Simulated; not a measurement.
**Relaxing vanadium (diamond)**

The calculation used an electronic-structure code, DFT, PBE, plane waves (420 eV) with PAW, scalar-relativistic.

k-point mesh 10×10×10, Fermi-Dirac smearing 0.1 eV, no spin polarisation. Cell and atoms relax.

Starting structure:

```yaml
crystal:
  lattice:
    - [0.0, 2.6526688921, 2.6526688921]
    - [2.6526688921, 0.0, 2.6526688921]
    - [2.6526688921, 2.6526688921, 0.0]
  atoms:
    - { symbol: V, position: [0.125, 0.125, 0.125] }
    - { symbol: V, position: [0.875, 0.875, 0.875] }
hamiltonian:
  xc: pbe
  pseudopotentials:
    kind: paw
    paw:
      V: "pseudopotentials/V.paw"
basis:
  ecutwfc: 420
  fft_grid_basis: typed
kpoints:
  mp_grid: { grid: [10, 10, 10], shift: [0, 0, 0] }
magnetization:
  spin_polarized: false
scf:
  occupations: { method: fermi_dirac, width: 0.1 }
relax:
  max_steps: 60
  f_tol: 0.01
  cell: {}
```

Question: What cell does the relaxation end in?

Answer: Fd-3m with a = 5.314 Å; 18.75 Å³ per atom against 18.67 at the start (0.5 %).

Question: How much energy does the relaxation gain?

Answer: 0.1 meV per atom.

Timing: the PBE relaxation behind this (2 atoms in its input) took 11 s of wall time on one thread (processor not recorded). The program was a development build.
